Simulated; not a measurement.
# Al3GaN4: the band gap up the ladder of functionals

One table from this session's results is given with a row withheld; the runs are named, their logs left out.

The runs shown are made with an electronic-structure code. PAW datasets, plane waves. (Calculated; spin-unpolarised; the phase may be known or hypothetical.)

## The structure to begin with

The cell was relaxed beforehand with r2SCAN.

The symmetry is Cm (No. 8, monoclinic); conventional cell a = 11.437 Å, b = 3.125 Å, c = 5.410 Å, β = 118.2°, 10.65 Å³ an atom. Al has 4 N at 1.89–1.90 Å; Al has 4 N at 1.88–1.91 Å; N has 3 Al at 1.89–1.90 Å and 1 Ga at 1.94 Å; N has 4 Al at 1.90–1.91 Å.

Structure file:

```cif
data_structure
_symmetry_space_group_name_H-M 'Cm'
_symmetry_Int_Tables_number 8
_cell_length_a 11.4368
_cell_length_b 3.1253
_cell_length_c 5.4102
_cell_angle_alpha 90.000
_cell_angle_beta 118.229
_cell_angle_gamma 90.000
_cell_volume 170.38
loop_
_atom_site_label
_atom_site_type_symbol
_atom_site_symmetry_multiplicity
_atom_site_Wyckoff_symbol
_atom_site_fract_x
_atom_site_fract_y
_atom_site_fract_z
_atom_site_occupancy
Al1 Al 2 a 0.99978 0.00000 0.66588 1
Al2 Al 2 a 0.74864 0.00000 0.08217 1
N1 N 2 a 0.68832 0.50000 0.86141 1
N2 N 2 a 0.93806 0.00000 0.27217 1
Al3 Al 2 a 0.99736 0.50000 0.16477 1
Ga1 Ga 2 a 0.74945 0.50000 0.58224 1
N3 N 2 a 0.68520 0.00000 0.34553 1
N4 N 2 a 0.94320 0.50000 0.77582 1
```

The first run:

Contents of input.yaml:

```yaml
crystal:
  lattice:
    - [5.7183327145, -1.5626741316, -0.0291830783]
    - [5.7183327145, 1.5626741316, -0.0291830783]
    - [-2.5346296041, 0.0, 4.7797275683]
  atoms:
    - { symbol: Al, position: [0.000224299, 0.000224299, 0.3341206917] }
    - { symbol: Al, position: [0.2513558501, 0.2513558501, 0.9178269416] }
    - { symbol: "N", position: [0.8116794606, 0.8116794606, 0.1385861937] }
    - { symbol: "N", position: [0.0619429973, 0.0619429973, 0.7278334459] }
    - { symbol: Al, position: [0.5026442902, 0.5026442902, 0.8352273208] }
    - { symbol: Ga, position: [0.7505460491, 0.7505460491, 0.4177584601] }
    - { symbol: "N", position: [0.3148044649, 0.3148044649, 0.6544674794] }
    - { symbol: "N", position: [0.5568025886, 0.5568025886, 0.2241794667] }
kpoints:
  mp_grid: { grid: [8, 8, 6] }
  band_path:
    path:
      - [[0.0, 0.0, 0.0], [-0.2740497408528, 0.2740497408528, -4.119425492085e-19]]
      - [[0.2740497408528, 0.7259502591472, 4.485435236602e-17], [0.5, 0.5, 4.485435236602e-17], [0.0, 0.0, 0.0], [0.5, 0.5, -0.5], [0.250002841061, 0.749997158939, -0.5]]
      - [[-0.250002841061, 0.250002841061, -0.5], [3.083822878158e-19, 3.083822878158e-19, -0.5], [0.0, 0.0, 0.0]]
      - [[4.338510478094e-17, 0.5, -0.5], [0.0, 0.0, 0.0], [4.721806973461e-17, 0.5, 2.242717618301e-17]]
    npoints: 10
hamiltonian:
  xc: pbe
scf:
  occupations: { method: fermi_dirac, width: 0.02 }
  n_extra_bands: 6
output:
  forces: true
  stress: true
  eigenvalues: true
  write_density: true
  write_potential: true
  elf: true
  volumetric_format: npy
```

Run with:

```sh
$ dft run input.yaml --threads 4 --pin off --max-ram 6451MiB --backend cpu --events-out ev --progress --plain --runs-dir out
```

Steps of the session up to this table: Band structure with PBE; Single point with r2SCAN; HSE06 at the same geometry; Single point with PBE+SOC; PBE0 at the same geometry.

One of the session's tables, all rows but one given; the rest of the session is left out.

| level | gap (eV) |
| --- | --- |
| PBE | 3.54 |
| r2SCAN | 4.11 |
| HSE06 | 4.89 |
| PBE+SOC | 3.54 |
| PBE0 | ? |

**Question.** Estimate the row for PBE0.

As computed: gap (eV): 5.60. In the column «gap (eV)» it is the highest.

Meshes: PBE 8×8×6, r2SCAN 8×8×6, HSE06 6×6×4, PBE+SOC 8×8×6, PBE0 6×6×4

What this shows: PBE+SOC gives the least gap, 3.54 eV, and PBE0 the largest, 5.60 eV. PBE reaches 72 % of the HSE06 value, and r2SCAN 84 %. PBE0 lies 0.71 eV above HSE06, which differs from it by screening the long-range exchange.

Caveats from the session: Warnings in the runs' records: stress scf threshold loose, stress exchange threshold loose.

Timing: 5 timed runs behind this (inputs of 8 atoms) needed 16 s to 4.7 min of wall time each (median 63 s), on 4 threads of AMD EPYC 7R43 (Zen 3). Among them: PBE band structure, 16 s; r2SCAN single point, 23 s; PBE0 single point, 3.1 min; HSE06 single point, 4.7 min. This isn't a like-for-like benchmark. The hosts were shared with other jobs. The program was a development build.
